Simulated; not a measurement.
# 37Cl NMR of the central transition in YCl₃

Cell: a COD entry whose atoms were relaxed with PBE, the cell held.

Space group C2/m (No. 12); a = 6.9200, b = 11.9400, c = 6.4400 Å, β = 111.00°.

```
site  Wyckoff  site symmetry       x       y       z
   Y       4g              2  0.5000  0.6663  0.0000
 Cl3       4i              m  0.2149  0.0000  0.2478
 Cl5       8j              1  0.2385  0.1808  0.7580
```

One atom of each set is listed; the run and its k-mesh use a cell of 8 atoms with edges of 6.90, 6.90, 6.44 Å.

Method: Kohn–Sham DFT, r2SCAN, plane waves and PAW, scalar-relativistic, 500 eV cutoff, Γ-centred 6×6×6 k-points, Fermi–Dirac smearing 0.01 eV.

37Cl has I = 3/2 and Q = -63.93 mb (Pyykkö 2018); at 18.8 T its Larmor frequency is ν₀ = 65.4 MHz. Only the quadrupole interaction is simulated: positions count from each site's isotropic chemical shift, and shift anisotropy, dipolar and J coupling are left out.

Question: Simulate the second-order pattern (static powder, Gaussian broadening 5 kHz) of site Cl5 (2 Y at 2.65 Å, angle 98°).

Answer: The calculation gives C_Q = 6.09 MHz and η = 0.60, so ν_Q = 3.05 MHz and the centre of gravity lies at -243 ppm (-15.9 kHz).

```
offset (kHz)  height
       -83.0       0
       -79.7       1
       -76.4      14
       -73.1      33
       -69.8      39
       -66.5      40
       -63.2      42
       -59.9      43
       -56.6      44
       -53.3      46
       -50.0      48
       -46.7      50
       -43.4      52
       -40.1      55
       -36.8      58
       -33.5      62
       -30.2      66
       -26.9      73
       -23.6      84
       -20.3     100
       -17.0      99
       -13.7      86
       -10.4      79
        -7.1      76
        -3.8      75
        -0.5      76
         2.8      73
         6.1      69
         9.4      75
        12.7      96
        16.0      98
        19.3      63
        22.6      46
        25.9      42
        29.2      39
        32.5      36
        35.8      30
        39.1      12
        42.4       1
        45.7       0
```

At Cl5 V_zz stands upright on the plane of its two bonds (within 3°).

Without spin–orbit coupling (the program notes it for Y) the gradients can shift by some per cent, and by up to a factor of two, as the program warns.

The run behind this (8 atoms in its input) took 96 s of wall time on one thread of Arm Neoverse V2, with a peak memory of 1.4 GiB. The command was `dft run input.yaml --threads 1 --pin off --max-ram 3072MiB --backend cpu --events-out ev --progress --plain --runs-dir out`. The host was shared, so the time is rough. The program was a development build.
